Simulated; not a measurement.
Crystal: AlCu.

```
CELL_PARAMETERS angstrom
0.00000 2.25677 2.25677
2.25677 0.00000 2.25677
2.25677 2.25677 0.00000
ATOMIC_POSITIONS crystal
Al 0.75000 0.75000 0.75000
Cu 0.00000 0.00000 0.00000
```

The cell was built by a generator and needn't be a form met in nature.

```yaml
Program: an electronic-structure code
Task: relaxation of cell and atoms
Functional: HF
Potentials_or_basis: built-in PAW
Cutoff: "420 eV (not typed: the program's choice for these potentials)"
k_mesh: 5 × 5 × 5
Occupations: fermi-dirac, width 0.05 eV
Spin: no spin polarisation
```

At the start: volume 11.49 Å³/atom.

How do energy, volume and symmetry change on relaxing?

It ends after 16 steps and the volume is 26.29 Å³/atom (+128.7 %); space group F-43m (No. 216, to 0.05 Å).

The path:
```tsv
step	energy change (eV)	largest force (eV/Å)	volume (Å³)
1	0.0000	0.0000	22.99
2	-2.0653	0.0000	26.52
3	-3.4172	0.0000	30.39
4	-4.2568	0.0000	34.73
5	-4.6109	0.0000	39.35
6	-4.6200	0.0000	40.55
7	-4.6208	0.0000	40.38
8	-4.8727	0.0000	40.38
9	-4.9901	0.0000	42.92
10	-5.0952	0.0000	48.18
11	-5.1978	0.0000	50.35
12	-5.1838	0.0000	56.23
13	-5.2018	0.0000	53.35
14	-5.2321	0.0000	53.35
15	-5.2354	0.0000	52.57
16	-5.2327	0.0000	52.57
```

Final structure:
```cif
data_structure
_symmetry_space_group_name_H-M 'P 1'
_symmetry_Int_Tables_number 1
_cell_length_a 4.2049
_cell_length_b 4.2049
_cell_length_c 4.2049
_cell_angle_alpha 60.000
_cell_angle_beta 60.000
_cell_angle_gamma 60.000
_cell_volume 52.57
loop_
_atom_site_label
_atom_site_type_symbol
_atom_site_fract_x
_atom_site_fract_y
_atom_site_fract_z
_atom_site_occupancy
Al1 Al 0.75000 0.75000 0.75000 1
Cu1 Cu 0.00000 0.00000 0.00000 1
```

Caveat: the k mesh is coarse (spacing up to 0.48 Å⁻¹), so the values aren't converged, least of all with exact exchange; the volume moved by over 15 %; the plane-wave basis is chosen anew once the cell has moved, so the energies of steps on either side of that aren't comparable; the pressure holds a Pulay correction of +0.5 GPa for the finite cutoff; the PAW data sets come from PBE, with cores solved anew for the run's functional, which leaves a small shift of forces and pressure.

Time and hardware: a run of the HF cell relaxation behind this (2 atoms in its input) took 4 min of wall time on 2 threads of Arm Neoverse V1, with a peak memory of 1.1 GiB. Command: `dft run input.yaml --threads 2 --pin off --max-ram 5632MiB --backend cpu --events-out ev --progress --plain --runs-dir out`. The host was shared with other jobs. The program was a development build.
